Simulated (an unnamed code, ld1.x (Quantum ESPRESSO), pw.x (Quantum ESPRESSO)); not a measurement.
rubidium: does the TM potential hold in the solid?

- Element: rubidium
- Generator: ld1.x (Quantum ESPRESSO) 7.5
- Type: norm-conserving Troullier–Martins (Kleinman–Bylander form)
- Functional: PBE
- Relativity: scalar-relativistic
- Frozen core: [Kr]
- Valence charge: 1
- Reference configuration: 5s1 5p0
- Partial waves: 5p (bound, empty): rc 4.20 bohr; 4d channel at 0.3 Ry: rc 4.25 bohr; 4f channel at -0.1 Ry: rc 3.45 bohr; 5s (bound): rc 3.70 bohr
- Local potential: the s channel
- Core correction: Bessel-smoothed model core inside 3.25 bohr

Crystal test: bcc Rb in pw.x 7.5, no spin, 8³ k-points, Fermi–Dirac smearing 0.01 Ry, cutoffs 50/200 Ry. The reference is all-electron LAPW (unnamed code) with the same functional, mesh and smearing; V0 and B0 come from Birch–Murnaghan fits to the pressures at five volumes. Errors are pseudo minus all-electron; Δ is the rms difference of the E(V) curves that follow from these fits, minima aligned, over ±6 % about the mean V0. Mesh and smearing are coarse, so the numbers serve the comparison and aren't converged zero-temperature values; the lattice is a test structure that the element need not adopt.

All-electron: a0 = 5.681 Å (V0 = 91.67 Å³/atom), B0 = 2.7 GPa.

**Question.** How far does the potential miss the all-electron equation of state?

**Answer.** mean pressure error (GPa): -0.02; a0 (Å): 5.666; a0 error (%): -0.27; B0 error (%): +1.8; Δ (meV/atom): 0.4.

| V (Å³/atom) | P all-electron (GPa) | P pseudo (GPa) |
| --- | --- | --- |
| 87.211 | 0.15 | 0.12 |
| 89.506 | 0.07 | 0.04 |
| 91.801 | -0.00 | -0.03 |
| 94.096 | -0.07 | -0.09 |
| 96.391 | -0.12 | -0.14 |

**Question.** At the middle volume, how do free energy and pressure move when the wave cutoff is lowered (ecutrho kept at four times it)?

**Answer.**

```csv
cutoff (Ry),shift of F (meV/atom),shift of P (GPa)
22,+0.1,+0.00
30,+0.0,+0.00
40,+0.0,+0.00
```

The run at the middle volume (29 k-points, 6 iterations) took about 13 s on one core of a shared host (Neoverse-V1, 32 threads, 247 GiB, load 17).
